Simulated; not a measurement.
InAs (zincblende), relaxed with r2SCAN. Space group F-43m (No. 216), cubic; a = 6.109 Å in the conventional setting, 28.50 Å³ an atom. In is surrounded by 4 As at 2.65 Å; As is surrounded by 4 In at 2.65 Å.

The axes x, y and z are those of this cell:
```
In As
1.0
     0.00000    3.05459    3.05459
     3.05459    0.00000    3.05459
     3.05459    3.05459    0.00000
In As
1 1
Direct
  0.00000 0.00000 0.00000
  0.25000 0.25000 0.25000
```

Unstrained: HSE06 gives a direct gap of 0.358 eV at Γ. Meshes: HSE06 6×6×6. Strains are changes of length per length. After each strain the atoms were relaxed again with r2SCAN within the symmetry that the strain leaves, so tilts or polar shifts that break it weren't tested; points keep the names that they have in the unstrained zone. No spin polarisation and no zero-point or thermal motion.

(1) Apply uniaxial +1.12 % along x, other directions held. How far does the gap move, against the unstrained cell?

(2) Apply uniaxial +3.29 % along [111], other directions held. How far does the gap move, against the unstrained cell?

(3) Apply biaxial -1.34 % in x and y, z held. How far does the gap move, against the unstrained cell?

(4) Order the strained cells by their HSE06 gap, smallest first.
A. biaxial -1.34 % in x and y, z held
B. uniaxial +1.12 % along x, other directions held
C. uniaxial +3.29 % along [111], other directions held

## Answers

(1) HSE06: the gap goes from 0.358 to 0.273 eV (-0.085 eV); with HSE06 the top three valence levels at Γ, degenerate before, become 2+1 from the top over 57 meV.

(2) HSE06: the gap goes from 0.358 to 0.092 eV (-0.266 eV); so small a gap is at the limit of these settings; with HSE06 the top three valence levels at Γ, degenerate before, become 2+1 from the top over 228 meV.

(3) HSE06: the gap goes from 0.358 to 0.494 eV (+0.136 eV); with HSE06 the top three valence levels at Γ, degenerate before, become 2+1 from the top over 71 meV.

(4) C (0.09 eV), B (0.27 eV), A (0.49 eV).

No spin-orbit coupling is included; it can move band edges with weight on the heavy atoms by tenths of an eV.

The meshes of the hybrids are coarse, so their gaps aren't converged to the digits shown.

The splittings at Γ are without spin-orbit coupling, which regroups them where it is of like size or larger.

Cost: 4 timed runs behind this (HSE06 single point; inputs of 2 atoms) needed 29 to 67 s of wall time each, on 2 to 4 threads of AMD EPYC 7R13 (Zen 3), where recorded, plus one NVIDIA H100 GPU for one of the runs. Launch command of the longest: `dft run input.yaml --threads 4 --pin off --max-ram 3686MiB --backend cpu --events-out ev --progress --plain --runs-dir out`. Some hosts were shared, so the times are rough. The program was a development build.
